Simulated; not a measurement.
**Screening candidate structures of YRu2Rh4**

Computed with DFT PBE, scalar-relativistic, plane waves, PAW. Each cell gets a short relaxation within its symmetry: 420 eV, a coarse mesh through Γ, smearing of 0.2 eV, at most 16 steps to 0.08 eV/Å and 0.8 GPa. No spin polarisation. Energies are free energies per atom, good to about 0.1 eV/atom between metallic cells, end volumes are rough, and groups of ends are read at 0.1 Å.

The candidates are structure types from databases with the species swapped and random cells on Wyckoff sites, with guessed sizes.

```csv
#,made from,sites,V start (Å³/atom)
1,random sites (F-43m),"Y 4c; Ru 4b, 4d; Rh 16e",14.5
2,random sites (P6/mmm),Y 1a; Ru 2c; Rh 4h,16.4
3,random sites (P4/mmm),"Y 1b; Ru 1c, 1a; Rh 2e, 2h",16.4
4,random sites (P-6m2),"Y 1f; Ru 1d, 1e; Rh 1b, 3j",15.6
5,random sites (Cmmm),Y 2c; Ru 4i; Rh 8m,14.4
6,CdIn2Se4 cell (P-42m),Y 1a; Ru 2f; Rh 4n,16.4
7,random sites (P-6m2),"Y 1f; Ru 1e, 1c; Rh 3j, 1d",15.6
8,random sites (P-3m1),"Y 1a; Ru 2d; Rh 3f, 1b",16.0
9,ZrV2Ga4 cell (I4/mmm),Y 2a; Ru 4d; Rh 8h,13.5
10,random sites (P-6m2),"Y 1b; Ru 2g; Rh 2i, 2h",15.6
11,random sites (R-3m),"Y 3b; Ru 6c; Rh 9d, 3a",14.5
12,random sites (P6/mmm),"Y 1b; Ru 2d; Rh 2e, 2c",18.1
13,SrGa2Te4 cell (I422),Y 2a; Ru 4c; Rh 8j,17.1
14,Ta2AgS4 cell (P-3m1),"Y 1b; Ru 2c; Rh 2d, 2d",14.0
15,random sites (P6/mmm),Y 1a; Ru 2d; Rh 4h,17.0
16,random sites (P4/mmm),Y 1b; Ru 2e; Rh 4l,18.1
17,random sites (P-62m),"Y 1b; Ru 2d; Rh 3f, 1a",17.0
18,Li2CuF4 cell (Cmmm),"Y 2a; Ru 4f; Rh 4i, 4h",14.0
19,random sites (P-3m1),"Y 1b; Ru 2d; Rh 1a, 3e",16.8
20,random sites (F-43m),"Y 4d; Ru 4b, 4c; Rh 16e",15.2
21,random sites (Pmmm),"Y 1e; Ru 2p; Rh 2q, 1g, 1d",17.6
22,random sites (P3m1),"Y 1a; Ru 1b, 1a; Rh 3d, 1b",17.4
```

Problem. Rank the ends, and say which starts fall together.

Solution. The lowest end has space group I4/mmm (No. 139) and 16.0 Å³/atom; only candidate 9 reaches it. The lowest start before relaxing, candidate 9, is that one.

| # | E start (eV/atom) | E end (eV/atom) | end group | V end (Å³/atom) | finished | same end as |
| --- | --- | --- | --- | --- | --- | --- |
| 9 | 0.38 | 0.00 | I4/mmm | 16.0 | yes | - |
| 18 | 2.71 | 0.34 | Cmmm | 16.5 | stopped early | - |
| 14 | 2.40 | 0.36 | P-3m1 | 15.4 | yes | - |
| 13 | 1.73 | 0.40 | I4/mmm | 17.0 | yes | - |
| 8 | 3.34 | 0.40 | P6/mmm | 16.3 | yes | - |
| 17 | 0.62 | 0.40 | P6/mmm | 16.3 | yes | 8 |
| 10 | 6.07 | 0.43 | P6/mmm | 18.9 | yes | - |
| 19 | 6.21 | 0.44 | P6/mmm | 15.9 | stopped early | 8 |
| 15 | 1.77 | 0.47 | P6/mmm | 19.1 | yes | - |
| 6 | 2.31 | 0.56 | P-42m | 17.1 | stopped early | - |
| 5 | 3.50 | 0.57 | Cmmm | 20.8 | yes | - |
| 22 | 5.12 | 0.58 | P3m1 | 19.6 | stopped early | - |
| 11 | 3.55 | 0.63 | R-3m | 16.6 | yes | - |
| 2 | 1.77 | 0.92 | P6/mmm | 19.6 | yes | - |
| 16 | 1.75 | 1.11 | P4/mmm | 23.2 | yes | - |
| 21 | 5.01 | 1.14 | Pmmm | 22.0 | yes | - |
| 12 | 1.73 | 1.31 | P6/mmm | 18.4 | yes | - |
| 1 | 4.53 | 1.44 | F-43m | 22.4 | yes | - |
| 7 | 6.47 | 1.52 | P-6m2 | 23.9 | yes | - |
| 4 | 5.40 | 1.68 | P-6m2 | 24.1 | yes | - |
| 3 | 3.29 | 1.71 | P4/mmm | 22.6 | yes | - |
| 20 | 14.08 | 2.57 | F-43m | 23.8 | yes | - |

Energies count from the lowest end; groups are read at 0.1 Å. Cells stopped early, at the step cap or the time limit, are upper bounds. Ends are matched loosely, so a merged end can be a slightly distorted copy, and ends listed apart can be strained forms of one structure.

A magnetic state wasn't ruled out in cells without spin, among them I4/mmm at 16.0 Å³/atom, I4/mmm at 17.0 Å³/atom, P6/mmm. The runs shown took about 17 CPU minutes on Intel(R) Xeon(R) 6975P-C (Granite Rapids), a shared host. Some structure types and database cells were kept out of the candidates from the start, so a known form may be missing.
